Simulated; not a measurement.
# As (beta tin type): a single-point run

Wanted: a converged single-point run for As (beta tin type), and a check of what comes out. The structure is shown as the input types it.

Computed with an electronic-structure code (DFT, PBE, norm-conserving pseudopotentials, the program's default files, scalar-relativistic, unless a step's input says otherwise).

## 1. The structure to begin with

The structure is tetragonal, space group I4_1/amd (No. 141). Conventional cell: a = 5.344 Å, b = 5.344 Å, c = 2.843 Å, α = 90.00°, β = 90.00°, γ = 90.00°. As (site symmetry -4m2) has 6 As at 2.76 to 2.84 Å as nearest neighbours.

Structure file:

```
CELL_PARAMETERS angstrom
-2.67205 2.67205 1.42126
2.67205 -2.67205 1.42126
2.67205 2.67205 -1.42126
ATOMIC_POSITIONS crystal
As 0.62500 0.87500 0.75000
As 0.37500 0.12500 0.25000
```

## 2. The calculation

The input, input.yaml:

```yaml
crystal:
  lattice:
    - [-2.6720496982, 2.6720496982, 1.4212565878]
    - [2.6720496982, -2.6720496982, 1.4212565878]
    - [2.6720496982, 2.6720496982, -1.4212565878]
  atoms:
    - { symbol: As, position: [-0.375, -0.125, -0.25] }
    - { symbol: As, position: [0.375, 0.125, 0.25] }
kpoints:
  mp_grid: { grid: [17, 17, 17] }
scf:
  occupations: { method: methfessel_paxton, width: 1.0 }
  max_iter: 80
hamiltonian:
  xc: pbe
  pseudopotentials: { kind: nc }
output:
  forces: true
  stress: true
  eigenvalues: true
```

Started as:

```
dft run input.yaml --threads 1 --pin off --max-ram 2048MiB --backend cpu --events-out ev --progress --plain --runs-dir out
```

**Question.** How will this run end, and is anything wrong with its input?

The run converged and reported no error. That alone doesn't make the input a sound one.

The suspect setting: scf.occupations.method is methfessel_paxton; scf.occupations.width is 1.0. Occupations are smeared over electronvolts, wider than many features of the bands.

Run again and compare: set scf.occupations.method to fermi_dirac and scf.occupations.width to 0.1.

Timing: of two timed runs behind this (inputs of 2 atoms), the shorter needed 30 s of wall time and the longer 31 s, on one thread of Intel Xeon Platinum 8488C (Sapphire Rapids). The hosts were shared, and the program was a development build.
